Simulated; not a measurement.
A trial cell of Sn5C, before relaxation:

```
Sn C
1.0
     0.00000    4.20593    4.20593
     4.20593    0.00000    4.20593
     4.20593    4.20593    0.00000
Sn C
5 1
Direct
  0.12500 0.62500 0.62500
  0.62500 0.62500 0.62500
  0.62500 0.12500 0.62500
  0.62500 0.62500 0.12500
  0.25000 0.25000 0.25000
  0.00000 0.00000 0.00000
```

Theory: DFT PBE, scalar-relativistic, plane waves, PAW. Cutoff 420 eV, Gaussian smearing, Γ-centred meshes. Cell and atoms relax first on a coarse mesh and then on a finer one. In between, the cell is made exact in the group found at 0.06 Å. In metals the finer mesh still leaves noise of several meV/atom or more. The steps can't lower the symmetry of their start. No spin polarisation.

A guess keeps its type if space group and coordination stay and the shape of the cell changes little (axis ratios within about 15 %, angles within 6°); the volume may change.

Problem. Does this structure survive the relaxation?

Solution. It keeps its type. The symmetry stays F-43m (No. 216). The volume per atom grows by 9.0 %, from 24.8 to 27.0 Å³. The shortest distance goes from 2.97 Å (Sn–Sn) to 3.05 Å (Sn–Sn). Counting neighbours within 15 % of an atom's shortest distance, the start has C 16, Sn 6/16 and the end C 16, Sn 6/16.

The zero of energy is the elements' standard structures at the same level; no fitted shifts are applied. The references include grey tin.

Problem. At what energy does it end?

Solution. +1.26 eV/atom. A positive value: parting into the elements would lower its energy.

The last run used an 8×8×8 mesh for its 6-atom cell and Gaussian smearing of 0.10 eV. The reference form of C is held partly by dispersion forces, which this level lacks. Symmetry constrained the relaxation, so the result can be a saddle point. Another cell of Sn5C relaxed alike, in P-62m, lies 0.65 eV/atom lower, so this cell isn't the stable form at this level.

In counts of neighbours, a slash parts the counts of unlike sites.

Wall times with 6 atoms in the input, where recorded: PBE single point, 4.5 s; PBE cell relaxation (3 runs), 22 s to 4.8 min each. They ran on one thread of Arm Neoverse V1. Launch command: `dft run input.yaml --threads 1 --pin off --max-ram 2560MiB --backend cpu --events-out ev --progress --plain --runs-dir out`. This isn't a like-for-like benchmark. The hosts were shared, so the times are rough. The program was a development build.
